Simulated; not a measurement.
All numbers below come from DFT PBE, scalar-relativistic, plane waves, PAW. Settings: cutoff 420 eV, Γ-centred meshes spaced at most about 0.3 Å⁻¹, and about 0.25 Å⁻¹ or finer for metals (2π included), Gaussian smearing. No spin polarisation.

Temperature and zero-point effects are left out.

Two forms of Nb3GeP3S were relaxed alike.

A. Space group P4mm (No. 99), tetragonal, a = 4.916 Å, c = 5.293 Å. Nb on a site of symmetry 2mm has 2 S at 2.54 Å, 4 P at 2.62–2.67 Å and 2 Ge at 3.04 Å; around Nb on a site of symmetry 4mm lie 4 P at 2.55 Å and 2 S at 2.59–2.71 Å; Ge is surrounded by 6 P at 2.57–2.72 Å and 4 Nb at 3.04 Å; P on a site of symmetry 2mm is surrounded by 4 Nb at 2.55–2.67 Å, 2 Ge at 2.60 Å and 2 P at 3.01 Å; around S lie 6 Nb at 2.54–2.71 Å; 1 more site not described.

B. Space group R3 (No. 146), trigonal, a = 6.935 Å, c = 8.973 Å. Nb is surrounded by 5 P at 2.60–2.73 Å, 2 S at 2.63–2.68 Å, 1 Ge at 2.92 Å, 4 Nb at 3.13–3.16 Å and 1 Ge at 3.18 Å; Ge has 6 P at 2.65 Å, 3 Nb at 2.92 Å, 1 S at 3.12 Å and 3 Nb at 3.18 Å; P is surrounded by 5 Nb at 2.60–2.73 Å, 2 Ge at 2.65 Å, 1 S at 2.93 Å, 4 P at 3.14–3.15 Å and 1 S at 3.20 Å; S has 6 Nb at 2.63–2.68 Å, 3 P at 2.93 Å, 1 Ge at 3.12 Å and 3 P at 3.20 Å.

Task: Which would you expect to be lower, and how large is the difference?

Result: A is lower, by 9 meV/atom. A has space group P4mm (No. 99), 16.0 Å³/atom and no gap on its mesh; B has space group R3 (No. 146), 15.6 Å³/atom and no gap. Counting P or S atoms around Ge and Nb (for each partner element, those within 1.25 times its shortest distance or 1.15 times the sum of covalent radii, where it is the nearest in units of that sum or under 1.3), A has Nb 6, Ge 6 and B has Nb 7, Ge 6. Both come from invented guesses. The lowest form computed isn't among them: it has space group P4mm (No. 99), 17.3 Å³/atom and lies 103 meV/atom below the best shown.

The k mesh leaves some 4 meV/atom of noise in the energy of each metallic cell. Cells relaxed within their symmetry can be saddle points. Some structure types and database cells were kept out of the candidates from the start, so a known form may be missing.
